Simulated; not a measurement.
Computed with DFT PBE, scalar-relativistic, plane waves, PAW. Settings of the last relaxation (6-atom cell): 420 eV, 6×6×10 k points, Gaussian smearing of 0.10 eV, no spin polarisation.

Formation energies are uncorrected and refer to the elements' standard structures at the same level (N₂ as a molecule).

Q: Find a candidate hexagonal metal with formula Ta₂NbN₃, with a formation energy near −1.16 eV/atom and a density near 11.94 g/cm³, in a cell of 6 atoms. Its symmetry should be P-62m (No. 189).

A: Ta₂NbN₃, space group P-62m (No. 189). Ta has 6 N at 2.17 Å, 5 Ta at 2.92–3.02 Å and 6 Nb at 3.35 Å; around Nb lie 3 N at 2.06 Å, 2 Nb at 2.92 Å, 3 N at 3.16 Å and 12 Ta at 3.35 Å; N is surrounded by 1 Nb at 2.06 Å and 4 Ta at 2.17 Å.

```
CELL_PARAMETERS angstrom
5.22802 0.00000 0.00000
-2.61401 4.52759 0.00000
0.00000 0.00000 2.91874
ATOMIC_POSITIONS crystal
Ta 0.33333 0.66667 0.50000
Ta 0.66667 0.33333 0.50000
Nb 0.00000 0.00000 0.00000
N 0.39464 0.00000 0.00000
N 0.00000 0.39464 0.00000
N 0.60536 0.60536 0.00000
```

- Volume per atom: 11.51 Å³
- Density: 11.94 g/cm³
- Formation energy: −1.16 eV/atom
- Gap on the 6×6×10 mesh of the 6-atom cell: 0 eV (a metal)

It was reached by relaxing an invented guess, and it needn't be the stable form of this composition. Other answers may fit too; this one was computed.

These runs have no spin–orbit coupling, which can matter for Ta. A later test with randomly moved atoms came back to the same energy, though modes that don't fit the test's cell weren't probed.

Wall times with 6 atoms in the input, where recorded: PBE single point (2 runs), 15 s each; PBE cell relaxation (2 runs), 9.9 to 35 s each. They ran on one thread of Intel Xeon Platinum 8488C (Sapphire Rapids). Launch command: `dft run input.yaml --threads 1 --pin off --max-ram 2560MiB --backend cpu --events-out ev --progress --plain --runs-dir out`. This isn't a like-for-like benchmark. The hosts were shared with other jobs. The program was a development build.
